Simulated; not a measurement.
**Structure search: one TeAs2 candidate**

Level of theory: DFT PBE, scalar-relativistic, plane waves, PAW. Cutoff 420 eV, Gaussian smearing, Γ-centred meshes. Cell and atoms relax first on a coarse mesh and then on a finer one. In between, the cell is made exact in the group found at 0.06 Å. In metals the finer mesh still leaves noise of several meV/atom or more. The steps can't lower the symmetry of their start. No spin polarisation.

The cell of TeAs2 is invented: random cell by space group and Wyckoff sites (P4mm, No. 99). Its size is a rough estimate.

```cif
data_structure
_symmetry_space_group_name_H-M 'P4mm'
_symmetry_Int_Tables_number 99
_cell_length_a 5.1754
_cell_length_b 5.1754
_cell_length_c 6.7074
_cell_angle_alpha 90.000
_cell_angle_beta 90.000
_cell_angle_gamma 90.000
_cell_volume 179.65
loop_
_atom_site_label
_atom_site_type_symbol
_atom_site_symmetry_multiplicity
_atom_site_Wyckoff_symbol
_atom_site_fract_x
_atom_site_fract_y
_atom_site_fract_z
_atom_site_occupancy
Te1 Te 1 a 0.00000 0.00000 0.98206 1
Te2 Te 1 b 0.50000 0.50000 0.29758 1
As1 As 2 c 0.50000 0.00000 0.83692 1
As2 As 1 b 0.50000 0.50000 0.94123 1
As3 As 1 b 0.50000 0.50000 0.62550 1
```

The zero of energy is the elements' standard structures at the same level; no fitted shifts are applied.

Question: Where does the relaxation end?

Answer: The symmetry stays P4mm (No. 99). The volume per atom grows by 14.9 %, from 29.9 to 34.4 Å³. The shortest distance goes from 2.12 Å (As–As) to 2.67 Å (Te–As). The ratio c/a of the conventional cell changes by a factor of 1.23. The energy falls by about 0.52 eV/atom (the start's value is from the coarse mesh). Conventional cell: a = 5.059 Å, c = 8.067 Å. Around Te on its first site lie 4 As at 2.79 Å; around Te on its second site lie 2 As at 2.67 Å; around As on a site of symmetry 2mm lie 2 Te at 2.79 Å, 4 As at 2.85–2.90 Å and 4 As at 3.58 Å; As on a site of symmetry 4mm is surrounded by 1 Te at 2.67 Å, 1 As at 2.72 Å and 4 As at 2.90 Å; As on a second site of symmetry 4mm is surrounded by 1 Te at 2.67 Å and 5 As at 2.72–2.85 Å.

```cif
data_structure
_symmetry_space_group_name_H-M 'P4mm'
_symmetry_Int_Tables_number 99
_cell_length_a 5.0593
_cell_length_b 5.0593
_cell_length_c 8.0669
_cell_angle_alpha 90.000
_cell_angle_beta 90.000
_cell_angle_gamma 90.000
_cell_volume 206.48
loop_
_atom_site_label
_atom_site_type_symbol
_atom_site_symmetry_multiplicity
_atom_site_Wyckoff_symbol
_atom_site_fract_x
_atom_site_fract_y
_atom_site_fract_z
_atom_site_occupancy
Te1 Te 1 a 0.00000 0.00000 0.95509 1
Te2 Te 1 b 0.50000 0.50000 0.31566 1
As1 As 2 c 0.50000 0.00000 0.80924 1
As2 As 1 b 0.50000 0.50000 0.98425 1
As3 As 1 b 0.50000 0.50000 0.64675 1
```

Question: How does it come out in energy, and is it a metal?

Answer:

* Energy over the elements: +0.36 eV/atom
* Gap on the 8×8×6 mesh of the 6-atom cell: 0 eV (a metal)

A positive value: parting into the elements would lower its energy.

The last run used Gaussian smearing of 0.10 eV. These runs have no spin–orbit coupling, which can matter for Te. The reference forms of As and Te are held partly by dispersion forces, which this level lacks. Symmetry constrained the relaxation, so the result can be a saddle point. Another cell of TeAs2 relaxed alike, in Pmna, lies 209 meV/atom lower, so this cell isn't the stable form at this level.

Wall time of the runs with 6 atoms in the input, where recorded: PBE single point, 13 s; PBE cell relaxation (3 runs), 5.1 to 7.6 min each. They ran on one thread of AMD EPYC 7R43 (Zen 3). Launch command: `dft run input.yaml --threads 1 --pin off --max-ram 2560MiB --backend cpu --events-out ev --progress --plain --runs-dir out`. This isn't a like-for-like benchmark. The hosts were shared with other jobs. The program was a development build.
